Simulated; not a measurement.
Computed with DFT PBE, scalar-relativistic, plane waves, PAW. Settings: cutoff 420 eV, Γ-centred meshes spaced at most about 0.3 Å⁻¹, and about 0.25 Å⁻¹ or finer for metals (2π included), Gaussian smearing. No spin polarisation.

These are static total energies at zero pressure.

Two forms of BeOs3 were relaxed alike.

A. Space group Pm-3n (No. 223), cubic, a = 4.769 Å. Be is surrounded by 12 Os at 2.67 Å; Os has 2 Os at 2.38 Å, 4 Be at 2.67 Å and 8 Os at 2.92 Å.

B. Space group Fm-3m (No. 225), cubic, a = 5.975 Å. Around Be lie 8 Os at 2.59 Å and 6 Os at 2.99 Å; Os on a site of symmetry m-3m has 8 Os at 2.59 Å and 6 Be at 2.99 Å; around Os on a site of symmetry -43m lie 4 Be at 2.59 Å, 4 Os at 2.59 Å and 6 Os at 2.99 Å.

Task: Which would you expect to be lower, and how large is the difference?

Result: B is lower, by 191 meV/atom. A has the A15 type, space group Pm-3n (No. 223), 13.6 Å³/atom and no gap on its mesh; B has the BiF3 (D0_3) type, space group Fm-3m (No. 225), 13.3 Å³/atom and no gap. Counting all near atoms (those within 1.25 times the shortest distance at each site; a plus sign parts nearer from farther groups), A has Be 12, Os 2+12 and B has Be 8+6, Os 8+6. Even the lower one lies +0.37 eV/atom against the reference forms of the elements (uncorrected), so neither is stable at this level. Both come from invented guesses. The lowest form computed isn't among them: it has Be and Os ordered on dhcp sites, space group P-3m1 (No. 164), 13.2 Å³/atom and lies 236 meV/atom below the best shown.

Spin–orbit coupling, which can matter for Os, is left out. Cells relaxed within their symmetry can be saddle points. Some structure types and database cells were kept out of the candidates from the start, so a known form may be missing.
